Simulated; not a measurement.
## Al$_{2}$Ni, a cell with some sites substituted

```
Ni Al
1.0
     2.78146    1.62630   -0.00312
     2.75315   -1.57783   -0.06892
     1.91791   -0.23476  -12.16885
Ni Al
1 2
Cartesian
  4.6476 -1.7281 -12.1484
  3.7392 -0.0301 -1.2669
  3.7502 -0.2050 -11.2553
```

Single point with PBE, no spin polarisation. Cutoff 420 eV, PAW datasets, 6×7×2 (shifted by 0.5, 0.5, 0 steps) k mesh, fermi-dirac filling (width 0.1 eV).

Charges: Bader charges in e: Al +1.38 to +1.75, Ni -3.13. In the mean Al gives up most and Ni takes most.
Stress: The pressure is 15.2 GPa (compression positive), so with the atoms held at these fractions the cell would first expand; the forces are large, so a full relaxation may end otherwise. The principal stresses 10.7, 16.5, 18.3 GPa differ, so its shape would change too.
Formation energy: 0.93 eV an atom against the elements' usual phases (free molecules for gases, crystals otherwise, with no correction for O₂ or N₂), so at this geometry it isn't bound against them. Relaxing would lower it.
Forces: The largest is on Al3: 5.19 eV/Å, components (0.13, 1.07, 5.08). It makes 126° with the line to a nearest neighbour, Ni1 at 1.98 Å.
At the Fermi level: It is a metal, with about 1.5 states/eV a cell as the mean within 0.25 eV of the Fermi level, mostly Al p (58 %), Ni d (20 %) and Al s (16 %).

Origin: a cell with some sites substituted, so it need not be a known compound. Caveats: the exchange-correlation potential is rough where the density is thin; no spin polarisation, so a magnetic state may lie lower; the k mesh is coarse if the cell is a metal; atoms or cell far from equilibrium.

Cost: the run behind this (3 atoms in its input) took 65 s of wall time on 2 threads (processor not recorded). The program was a development build.
